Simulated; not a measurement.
## Relaxing rhodium (hcp)

Theory: DFT, revPBE, plane waves (420 eV) with PAW, scalar-relativistic. (PAW data from PBE, frozen cores regenerated.)

k-point mesh 13×13×7, Fermi-Dirac smearing 0.1 eV, no spin polarisation. Cell and atoms relax.

Starting structure:

```yaml
crystal:
  lattice:
    - [2.6891940459, 0.0, 0.0]
    - [-1.3445970229, 2.3289103594, 0.0]
    - [0.0, 0.0, 4.3914538769]
  atoms:
    - { symbol: Rh, position: [0.3333333333, 0.6666666667, 0.25] }
    - { symbol: Rh, position: [0.6666666667, 0.3333333333, 0.75] }
hamiltonian:
  xc: revpbe
  pseudopotentials:
    kind: paw
    paw:
      Rh: "pseudopotentials/Rh.paw"
basis:
  ecutwfc: 420
  fft_grid_basis: typed
kpoints:
  mp_grid: { grid: [13, 13, 7], shift: [0, 0, 0] }
magnetization:
  spin_polarized: false
scf:
  occupations: { method: fermi_dirac, width: 0.1 }
relax:
  max_steps: 60
  f_tol: 0.01
  cell: {}
output:
  write_density: true
  write_potential: true
  elf: true
  volumetric_format: npy
```

Question: What cell does the relaxation end in?

Answer: P6_3/mmc with a = 2.738 Å, c = 4.411 Å (c/a = 1.611); 14.32 Å³ per atom against 13.75 at the start (4.1 %).

Question: How much energy does the relaxation gain?

Answer: 19.1 meV per atom.

Path of the relaxation (the plane waves are chosen anew near the end, which can shift the energy a little):

```
step  E − E(final) (meV/atom)  V (Å³/atom)  P (GPa)  max force (eV/Å)
   0                    19.12       13.752    10.61             0.000
   1                    10.41       14.761    -6.73             0.000
   2                     0.56       14.357    -0.68             0.000
   3                     0.42       14.314     0.04             0.000
   4                     0.42       14.317     0.00             0.000
   5                     0.00       14.317    -0.01             0.000
```

Cost: the revPBE relaxation behind this (2 atoms in its input) took 7.3 s on 2 threads (processor not recorded). The program was a development build.
